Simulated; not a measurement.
Computed with an electronic-structure code, DFT PBE, scalar-relativistic, plane waves, PAW. All cells share a 420 eV cutoff and Γ-centred k meshes spaced at most about 0.3 Å⁻¹ (about 0.25 or finer for metals, 2π included). No spin polarisation.

All energies are static (0 K, no zero-point motion).

Compare these two cells of TiZn4N, each relaxed at this level.

A.

```cif
data_structure
_symmetry_space_group_name_H-M 'P2_1'
_symmetry_Int_Tables_number 4
_cell_length_a 2.9516
_cell_length_b 2.8995
_cell_length_c 19.6016
_cell_angle_alpha 90.000
_cell_angle_beta 92.334
_cell_angle_gamma 90.000
_cell_volume 167.62
loop_
_atom_site_label
_atom_site_type_symbol
_atom_site_symmetry_multiplicity
_atom_site_Wyckoff_symbol
_atom_site_fract_x
_atom_site_fract_y
_atom_site_fract_z
_atom_site_occupancy
Ti1 Ti 2 a 0.23577 0.04758 0.44659 1
Zn1 Zn 2 a 0.63093 0.51758 0.32848 1
Zn2 Zn 2 a 0.05828 0.99449 0.23919 1
Zn3 Zn 2 a 0.80372 0.92875 0.04718 1
Zn4 Zn 2 a 0.57836 0.95554 0.85763 1
N1 N 2 a 0.73682 0.54892 0.44693 1
```

B.

```cif
data_structure
_symmetry_space_group_name_H-M 'P4/nmm:1'
_symmetry_Int_Tables_number 129
_cell_length_a 2.9251
_cell_length_b 2.9251
_cell_length_c 19.4208
_cell_angle_alpha 90.000
_cell_angle_beta 90.000
_cell_angle_gamma 90.000
_cell_volume 166.17
loop_
_atom_site_label
_atom_site_type_symbol
_atom_site_symmetry_multiplicity
_atom_site_Wyckoff_symbol
_atom_site_fract_x
_atom_site_fract_y
_atom_site_fract_z
_atom_site_occupancy
Ti1 Ti 2 c 0.00000 0.50000 0.94618 1
Zn1 Zn 2 c 0.50000 0.00000 0.82742 1
Zn2 Zn 2 c 0.00000 0.50000 0.73839 1
Zn3 Zn 2 c 0.00000 0.50000 0.54819 1
Zn4 Zn 2 c 0.00000 0.50000 0.35616 1
N1 N 2 c 0.50000 0.00000 0.94644 1
```

Question: Which would you expect to be lower, and how large is the difference?

Answer: They are level within the accuracy (4 meV/atom apart, with A the lower in these runs). A has space group P2_1 (No. 4), 14.0 Å³/atom and no gap on its mesh; B has space group P4/nmm (No. 129), 13.8 Å³/atom and no gap. Counting Ti or Zn atoms around N (for each partner element, those within 1.25 times its shortest distance or 1.15 times the sum of covalent radii, where it is the nearest in units of that sum or under 1.3; a plus sign parts groups by distance over the sum of covalent radii), A and B both have N 5+1. Origin: A, invented, then shaken at random and relaxed again; B, invented.

The k mesh leaves some 4 meV/atom of noise in the energy of each metallic cell. Cells relaxed within their symmetry can be saddle points.
